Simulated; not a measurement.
# CrB-type LaSi

Level of theory: DFT, PBEsol, scalar-relativistic, no spin polarisation; plane waves to 420 eV with PAW datasets, Γ-centred 8×8×8 mesh, 0.05 eV Gaussian smearing. The datasets are the program's generated set soft_2.

```xyz
4
Lattice="2.2498 -5.5824 0.0000 2.2498 5.5824 0.0000 0.0000 0.0000 3.9394" Properties=species:S:1:pos:R:3 pbc="T T T"
La    2.2498   -4.0008    0.9849
La    2.2498    4.0008    2.9546
Si    2.2498   -0.7540    0.9849
Si    2.2498    0.7540    2.9546
```

The start was a prototype's sites filled with these elements. The Crystallography Open Database lists the compound in space group Pnma, so this is a trial structure.

The cell above was scaled in volume, and shape and atoms were relaxed at each volume within its symmetry. Energies are counted from the cell above.

The cell is relaxed to zero pressure at this level.

```json
{"V (Å³/atom)": "23.75", "ΔE (meV/atom)": "9.0", "P (GPa)": "3.1"}
{"V (Å³/atom)": "24.24", "ΔE (meV/atom)": "2.1", "P (GPa)": "1.4"}
{"V (Å³/atom)": "24.74", "ΔE (meV/atom)": "0.0", "P (GPa)": "0.0"}
{"V (Å³/atom)": "25.23", "ΔE (meV/atom)": "2.0", "P (GPa)": "-1.3"}
{"V (Å³/atom)": "25.73", "ΔE (meV/atom)": "7.8", "P (GPa)": "-2.5"}
```

Question: What do the points give for the equilibrium volume, the bulk modulus and its pressure derivative (third-order Birch–Murnaghan)?

Answer: V0 = 24.73 Å³/atom, B0 = 68 GPa, B0′ isn't fixed: the energies give 5.3, and a fit of the pressures differs by over 0.35.

B0·V0 = 67.6 GPa × 24.73 Å³ = 10.44 eV/atom sets the scale: near the minimum ΔE ≈ ½ B0 V0 x², with x = V/V0 − 1, and a pressure of 0.7 GPa squeezes the volume by about 1 %. At the ends of the curve: x = −4.0 % predicts 8.2 meV/atom and the run gives 9.0; x = +4.0 % predicts 8.5 meV/atom and the run gives 7.8. The curve is steeper than the parabola on the compressed side and flatter on the expanded side: the bulk modulus rises with pressure.

Scalar-relativistic only: spin–orbit splittings of the heavy atoms' levels are missing. The run is a metal.

Wall-clock times with 4 atoms in the input, where recorded: PBEsol single point, 28 s; PBEsol fixed-volume relaxation (4 runs), 29 to 33 s each. They ran on 4 threads (processor not recorded). This isn't a like-for-like benchmark. The program was a development build.
